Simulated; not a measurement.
Theory: DFT PBE, scalar-relativistic, plane waves, PAW. All cells share a 420 eV cutoff and Γ-centred k meshes spaced at most about 0.3 Å⁻¹ (about 0.25 or finer for metals, 2π included). Cells run with spin keep no moment; the others have no spin polarisation.

Each guess is relaxed in cell and atoms at zero pressure, on a coarse mesh first where it starts far from rest and then on a converged one. The steps can't lower the symmetry of the start, but it can rise. Energies are static (0 K, no zero-point motion).

Two unrelaxed guesses for HfNiS4:

A. (collinear spin from parallel moments)

```cif
data_structure
_symmetry_space_group_name_H-M 'F-43m'
_symmetry_Int_Tables_number 216
_cell_length_a 7.7015
_cell_length_b 7.7015
_cell_length_c 7.7015
_cell_angle_alpha 90.000
_cell_angle_beta 90.000
_cell_angle_gamma 90.000
_cell_volume 456.81
loop_
_atom_site_label
_atom_site_type_symbol
_atom_site_symmetry_multiplicity
_atom_site_Wyckoff_symbol
_atom_site_fract_x
_atom_site_fract_y
_atom_site_fract_z
_atom_site_occupancy
Hf1 Hf 4 a 0.00000 0.00000 0.00000 1
Ni1 Ni 4 d 0.25000 0.25000 0.75000 1
S1 S 16 e 0.37556 0.12444 0.12444 1
```

B. (collinear spin from parallel moments)

```cif
data_structure
_symmetry_space_group_name_H-M 'P-6m2'
_symmetry_Int_Tables_number 187
_cell_length_a 5.7675
_cell_length_b 5.7675
_cell_length_c 4.2186
_cell_angle_alpha 90.000
_cell_angle_beta 90.000
_cell_angle_gamma 120.000
_cell_volume 121.53
loop_
_atom_site_label
_atom_site_type_symbol
_atom_site_symmetry_multiplicity
_atom_site_Wyckoff_symbol
_atom_site_fract_x
_atom_site_fract_y
_atom_site_fract_z
_atom_site_occupancy
Hf1 Hf 1 a 0.00000 0.00000 0.00000 1
Ni1 Ni 1 c 0.33333 0.66667 0.00000 1
S1 S 1 e 0.66667 0.33333 0.00000 1
S2 S 3 k 0.00015 0.50008 0.50000 1
```

Task: Do they relax into the same structure? If not, which is lower?

Result: No. B ends lower, by 0.30 eV/atom. A: F-43m at 19.0 Å³/atom → F-43m at 15.8 Å³/atom; B: P-6m2 at 20.3 Å³/atom → P-6m2 at 16.8 Å³/atom. Counting S atoms around Hf and Ni (those within 1.25 times the shortest such distance or 1.15 times the sum of covalent radii; the shortest distance is added where it is long for a bond), the end of A has Hf 12, Ni 12 from 3.0 Å and the end of B has Hf 15 from 3.4 Å, Ni 6. End of A. Conventional cell: a = 7.233 Å. Hf has 12 S at 3.00 Å and 4 Ni at 3.13 Å; around Ni lie 12 S at 3.00 Å and 4 Hf at 3.13 Å; S is surrounded by 6 S at 2.55–2.56 Å, 3 Ni at 3.00 Å and 3 Hf at 3.00 Å. End of B. Conventional cell: a = 5.999 Å, c = 3.228 Å. Hf has 2 Hf at 3.23 Å, 15 S at 3.41–3.46 Å and 3 Ni at 3.46 Å; Ni has 6 S at 2.28 Å, 2 Ni at 3.23 Å, 3 S at 3.46 Å and 3 Hf at 3.46 Å; S on a site of symmetry -6m2 has 6 S at 2.46 Å, 2 S at 3.23 Å, 3 Ni at 3.46 Å and 3 Hf at 3.46 Å; 1 more site not described.

Ends held by symmetry can be saddle points. Neither end is the lowest form computed: that has Hf and Ni ordered on fluorite sites, space group P4/mmm (No. 123) and lies 0.85 eV/atom below the better end. Even the lowest of the cells shown lies +0.40 eV/atom against the elements. These runs have no spin–orbit coupling, which can matter for Hf. No Hubbard U is applied to the 3d shell of Ni. Some types were kept out of the candidates beforehand, so the set may lack a known form.
